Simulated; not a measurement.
# An added O started as a split pair with an O atom in corundum Al2O3, 121 atoms, charge 0

All numbers come from an electronic-structure code (PAW, plane waves, no spin–orbit coupling) at the single k point (¼, ¼, ¼) without its symmetry partners. The atoms were relaxed with PBEsol in a fixed cell; other functionals are single points on those atoms unless said otherwise. The valence top and gap of the host come from its small cell on a dense mesh, with the band extrema sought between the mesh points, lined up by the mean potential, PBEsol gap 6.03 eV, r²SCAN gap 7.03 eV.

Cell: a = 9.548 Å, b = 9.548 Å, c = 13.014 Å, α = 90.00°, β = 90.00°, γ = 120.00°.

Nearest atoms after relaxation, from the placed atom (for vacancies from the middle of the vacant sites): O at 1.43 Å, Al at 1.85 Å, Al at 1.85 Å, Al at 1.96 Å, O at 2.13 Å, O at 2.44 Å, O at 2.44 Å, O at 2.48 Å.

Chemical potentials μ are those of reference phases of the elements at zero temperature by the same functional (the usual solids, diamond for C, grey Sn, and the molecules H2, N2, O2, F2, Cl2, Br2 and S8).

```csv
functional,E(defect) − E(host) − Σ nμ + q·E_VBM (eV),monopole (eV),alignment (eV),formation energy at E_F = VBM (eV),moment (μB),"wall time, shared host"
PBEsol,3.80,0.00,0.00,3.80,0 (no spin),7.8 s on NVIDIA GB200 (relaxation)
r²SCAN,4.08,0.00,0.00,4.08,0 (no spin),4 s on NVIDIA GB200
```

r²SCAN one-electron levels near the gap (the ten most localised at most), from the host's valence top:

```
level (eV)  spin  filling  atoms sharing it  element of the atom with most weight
     -0.28  both     2.00              62.7                                spread
     -0.21  both     2.00              58.6                                spread
     -0.20  both     2.00              59.6                                spread
     -0.17  both     2.00              58.9                                spread
     -0.16  both     2.00              61.8                                spread
     -0.10  both     2.00              59.5                                spread
     -0.05  both     2.00              16.9                                     O
      0.35  both     2.00               7.1                                     O
      0.73  both     2.00               4.2                                     O
      6.99  both     0.00               2.9                                     O
```

All elements are taken at their own reference at once; growth conditions shift these energies, within the limits that competing phases set.

One k point and a cell of this size can leave errors of several tenths of an eV in such numbers.
